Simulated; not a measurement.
An input:

```yaml
crystal:
  lattice:
    - [14.0, 0.0, 0.0]
    - [0.0, 14.4, 0.0]
    - [0.0, 0.0, 14.8]
  atoms:
    - { symbol: Co, position: [0.5, 0.5, 0.5], spin: 5.0 }
  symmetry: { detect: false, time_reversal: true }
hamiltonian:
  xc: revpbe
  pseudopotentials:
    kind: paw
    paw:
      Co: "pseudopotentials/Co.paw"
basis:
  ecutwfc: 420
  fft_grid_basis: typed
kpoints:
  mp_grid: { grid: [1, 1, 1], shift: [0, 0, 0] }
magnetization:
  spin_polarized: true
scf:
  occupations: { method: fermi_dirac, width: 0.01 }
```

Terminal output

```
Warning: where an SCF of this run starts from atoms to list the orders of its open shells, Co (site 0, from 0) starts with 3.00 μB on its 3d shell, in the place of the 5.00 μB that the deck gives it: its open shells can hold no more by Hund's first rule. To start from spheres of the given moment, type scf.initial_density.shell_occupations: []
Engine: dft, aarch64-unknown-linux-gnu
Pseudopotentials: kind: paw
Pseudopotential: Co, paw, valence charge 17, recommended cutoff 420 eV (normal) 
Functional definition: revPBE
  parameter kappa = 1.245
  parameter beta = 0.06672455060314922
  exchange = pbe_x(kappa = kappa, mu = beta*pi^2/3)
  correlation = pbe_c(beta = beta)
Crystal: 1 atoms, lattice volume = 2983.680 Å³
Basis set: ecut = 420 eV, 58327 PW (Γ)
Bands: 15, of which v1, the nominal top of the filled ones, is band 9 counted from 1 (8 counted from 0)
Symmetry: 1 space group operations
k-points: 1
Non-local potential: Co, projectors of the file, l = 0: 3, l = 1: 2, l = 2: 3, l = 3: 1
PAW form: soft (Blöchl's): semilocal exchange-correlation on the pseudo side does not see the compensation charge
PAW frozen core: Co, regenerated for the run's functional, and the local potential with it (the file was generated under x = pbe(κ = 0.804, μ = 0.2195149727645171), c = pbe(β = 0.06672455060314922))
PAW one-centre angular grid: Co, 590 points (default); XC on 64 Gauss nodes
Initial density: superposition of atomic densities (neutral atoms: chi_scale 0, normalization atom)
Starting moments: Σ|m| = 5 μB on 1 of 1 site
Initial wavefunctions: pseudopotential atomic-orbital guess
Functional: x = revpbe(κ = 1.245, μ = 0.2195149727645171), c = pbe(β = 0.06672455060314922)
SCF iter   1: F=—  HF=-5123.939812 eV  |F-HF|=—  |Δ(HF+E_count)|=         —  Δρ=8.17e-3 (↑1.91e-3 ↓8.17e-3)  dr2=2.28e0  dr2_m=2.72e-1  M=3.000 μB ∫|m|=3.013 μB  β_m=0.30  ethr=3.10e-3  ⟨swp⟩=11.0  Hψ=248  notcnv=0
Mixer restart at iter 1: flushing history
SCF iter   2: F=—  HF=-5124.355267 eV  |F-HF|=—  |Δ(HF+E_count)|=   4.15e-1  Δρ=2.35e-3 (↑2.35e-3 ↓9.31e-4)  dr2=9.26e-2  dr2_m=2.18e-2  M=3.000 μB ∫|m|=3.017 μB  β_m=0.28  ethr=3.10e-3  ⟨swp⟩=3.0  Hψ=82  notcnv=0  defer=2
SCF iter   3: F=—  HF=-5125.455601 eV  |F-HF|=—  |Δ(HF+E_count)|=         —  Δρ=6.48e-3 (↑9.53e-4 ↓6.48e-3)  dr2=2.06e-1  dr2_m=2.84e-1  M=3.000 μB ∫|m|=3.052 μB  β_m=1.00  ethr=5.44e-4  ⟨swp⟩=2.0  Hψ=53  notcnv=0  defer=2  κ⁻¹=1.0e0(r=1)
SCF iter   4: F=—  HF=-5124.944139 eV  |F-HF|=—  |Δ(HF+E_count)|=   5.11e-1  Δρ=3.90e-3 (↑4.32e-4 ↓3.90e-3)  dr2=3.53e-1  dr2_m=8.57e-2  M=3.000 μB ∫|m|=3.045 μB  β_m=0.28  ethr=2.94e-4  ⟨swp⟩=3.0  Hψ=65  notcnv=0  defer=2
SCF iter   5: F=—  HF=-5124.986082 eV  |F-HF|=—  |Δ(HF+E_count)|=   4.19e-2  Δρ=1.99e-3 (↑7.35e-4 ↓1.99e-3)  dr2=5.66e-2  dr2_m=4.53e-2  M=3.000 μB ∫|m|=3.046 μB  β_m=0.64  ethr=2.94e-4  ⟨swp⟩=3.0  Hψ=82  notcnv=0  defer=2
SCF iter   6: F=—  HF=-5125.057917 eV  |F-HF|=—  |Δ(HF+E_count)|=   7.18e-2  Δρ=2.39e-3 (↑2.05e-4 ↓2.39e-3)  dr2=1.12e-1  dr2_m=4.55e-2  M=3.000 μB ∫|m|=3.052 μB  β_m=0.70  ethr=2.94e-4  ⟨swp⟩=3.5  Hψ=51  notcnv=0  defer=2
SCF iter   7: F=-5125.074228 eV  HF=-5125.139580 eV  |F-HF|=6.54e-2  |Δ(HF+E_count)|=   8.17e-2  Δρ=1.31e-3 (↑1.31e-3 ↓6.56e-4)  dr2=6.43e-2  dr2_m=3.58e-3  M=3.000 μB ∫|m|=3.073 μB  β_m=0.21  ethr=2.94e-4  ⟨swp⟩=4.5  Hψ=81  notcnv=0  defer=2
SCF iter   8: F=-5125.123275 eV  HF=-5125.136840 eV  |F-HF|=1.36e-2  |Δ(HF+E_count)|=   2.74e-3  Δρ=8.25e-4 (↑5.02e-4 ↓8.25e-4)  dr2=3.50e-2  dr2_m=4.12e-3  M=3.000 μB ∫|m|=3.068 μB  β_m=0.81  ethr=2.94e-4  ⟨swp⟩=2.0  Hψ=55  notcnv=0  defer=2
SCF iter   9: F=-5125.133155 eV  HF=-5125.135290 eV  |F-HF|=2.14e-3  |Δ(HF+E_count)|=   1.55e-3  Δρ=7.09e-4 (↑1.44e-4 ↓7.09e-4)  dr2=1.79e-2  dr2_m=3.17e-3  M=3.000 μB ∫|m|=3.060 μB  β_m=0.90  ethr=2.06e-4  ⟨swp⟩=2.0  Hψ=40  notcnv=0  defer=2
SCF iter  10: F=-5125.137318 eV  HF=-5125.136853 eV  |F-HF|=4.64e-4  |Δ(HF+E_count)|=   1.56e-3  Δρ=3.27e-4 (↑5.07e-5 ↓3.27e-4)  dr2=3.34e-3  dr2_m=7.52e-4  M=3.000 μB ∫|m|=3.053 μB  β_m=0.95  ethr=1.05e-4  ⟨swp⟩=3.5  Hψ=53  notcnv=0  defer=2
SCF iter  11: F=-5125.138202 eV  HF=-5125.138234 eV  |F-HF|=3.15e-5  |Δ(HF+E_count)|=   1.38e-3  Δρ=9.05e-5 (↑2.28e-5 ↓9.05e-5)  dr2=2.48e-4  dr2_m=4.90e-5  M=3.000 μB ∫|m|=3.050 μB  β_m=0.96  ethr=1.97e-5  ⟨swp⟩=4.0  Hψ=66  notcnv=0  defer=2
SCF iter  12: F=-5125.138318 eV  HF=-5125.138331 eV  |F-HF|=1.26e-5  |Δ(HF+E_count)|=   9.69e-5  Δρ=2.55e-5 (↑9.99e-6 ↓2.55e-5)  dr2=2.35e-5  dr2_m=2.09e-6  M=3.000 μB ∫|m|=3.049 μB  β_m=0.98  ethr=1.46e-6  ⟨swp⟩=3.5  Hψ=56  notcnv=0  defer=2
SCF iter  13: F=-5125.138332 eV  HF=-5125.138333 eV  |F-HF|=5.74e-7  |Δ(HF+E_count)|=   1.73e-6  Δρ=1.06e-5 (↑1.09e-6 ↓1.06e-5)  dr2=2.77e-6  dr2_m=6.50e-7  M=3.000 μB ∫|m|=3.048 μB  β_m=0.99  ethr=1.38e-7  ⟨swp⟩=2.5  Hψ=48  notcnv=0  defer=2
SCF iter  14: F=-5125.138333 eV  HF=-5125.138334 eV  |F-HF|=8.42e-7  |Δ(HF+E_count)|=   1.22e-6  Δρ=7.49e-6 (↑1.56e-6 ↓7.49e-6)  dr2=1.58e-6  dr2_m=2.56e-7  M=3.000 μB ∫|m|=3.048 μB  β_m=0.99  ethr=1.63e-8  ⟨swp⟩=2.0  Hψ=36  notcnv=0  defer=2
SCF iter  15: F=-5125.138334 eV  HF=-5125.138334 eV  |F-HF|=5.83e-8  |Δ(HF+E_count)|=   2.87e-7  Δρ=1.35e-6 (↑4.70e-7 ↓1.35e-6)  dr2=9.05e-8  dr2_m=7.91e-9  M=3.000 μB ∫|m|=3.048 μB  β_m=0.76  ethr=9.28e-9  ⟨swp⟩=2.0  Hψ=39  notcnv=0  defer=2
SCF iter  16: F=-5125.138334 eV  HF=-5125.138334 eV  |F-HF|=1.68e-9  |Δ(HF+E_count)|=   7.52e-9  Δρ=3.62e-7 (↑6.52e-8 ↓3.62e-7)  dr2=3.72e-9  dr2_m=6.93e-10  M=3.000 μB ∫|m|=3.048 μB  β_m=0.81  ethr=5.32e-10  ⟨swp⟩=2.5  Hψ=49  notcnv=0  defer=2
SCF iter  17: F=-5125.138334 eV  HF=-5125.138334 eV  |F-HF|=2.81e-9  |Δ(HF+E_count)|=   3.86e-9  Δρ=4.40e-7 (↑1.37e-8 ↓4.40e-7)  dr2=3.86e-9  dr2_m=1.30e-9  M=3.000 μB ∫|m|=3.048 μB  ethr=2.19e-11  ⟨swp⟩=1.0  Hψ=77  notcnv=0
SCF 1 converged in 17 iterations: F = -5125.138334 eV  dr2 = 3.86e-9
iteration 17: the least curvature of the free energy that was read at this close is 0.001 (0.044 in the run's own bands): near zero (its residual is 0.006), and the free energy falls along no way that was tried (none was if the reading's last walks met no value under 0.05)
at 1 of the mixer's solves, the last at iteration 6, it left a direction of its history that read negative out of its fit and stepped the other way along it
SCF converged after 17 iterations
Magnetization: 3.0000 μB (10.0000 up, 7.0000 down)
Absolute magnetization: 3.0485 μB (∫|ρ↑−ρ↓|, with the PAW one-centre terms)
Spin contamination: 0.0047 ħ² per cell (⟨S²⟩ above its minimum at these occupations)
Per-site moments (μB) at R_I (Å): [(3.0000011750808464, 5.775)]
Free energy (F): -5125.138334 eV
Harris-Foulkes:  -5125.138334 eV  (|F-HF|=2.81e-9)
Internal energy: -5125.138334 eV  (E = F + TS)
E sigma→0 (E₀):  -5125.138334 eV
Entropy (-TS):   -0.000000 eV (-0.000 meV/atom)
Fermi energy:    -3.876453 eV
--- Per-component energies (eV) ---
  E_band       = -615.615833
  E_kinetic    = 447.211148
  E_local      = -7071.784321  (includes V_loc(G=0)·N_el)
  E_nonlocal   = 471.271970
  E_hartree    = 3121.332285
  E_xc         = -152.482892
  E_vxc        = -195.481367  (∫ρ·V_xc dr)
  E_paw        = -1530.890448  (= ΣΔE_a)
  E_vpaw       = -509.491953  (= ΣTr[D̂ρ^β])
  E_aug_tail   = 0.000091  (compensation charges beyond the density's cutoff)
  E_ewald      = -409.763215
  E_core_change = -0.032954  (= ΣΔE_core)
  E_smearing   = -0.000000  (= −TS)
  E_closure    = -0.000000  (closes the sum)
  Σ components = -5125.138334   (vs F -5125.138334, Δ=0.00e0)
--- Band table (eV) ---
  k-point 0 ↑: bands = ["-99.7875", "-63.1131", "-63.0622", "-63.0621", "-6.6374", "-6.6374", "-5.9004", "-5.5851", "-5.5851", "-4.8713", "-1.1057", "-1.1044", "-0.8574", "-0.1771", "0.5289"]
  k-point 0 ↓: bands = ["-97.2062", "-60.5515", "-60.5514", "-60.4586", "-4.2797", "-4.2797", "-4.0472", "-3.7057", "-2.9346", "-2.9346", "-0.6141", "-0.3882", "-0.3829", "-0.0834", "0.5720"]
```

The run behind this took 44 s (wall time) on 2 threads (processor not recorded). The program was a development build.
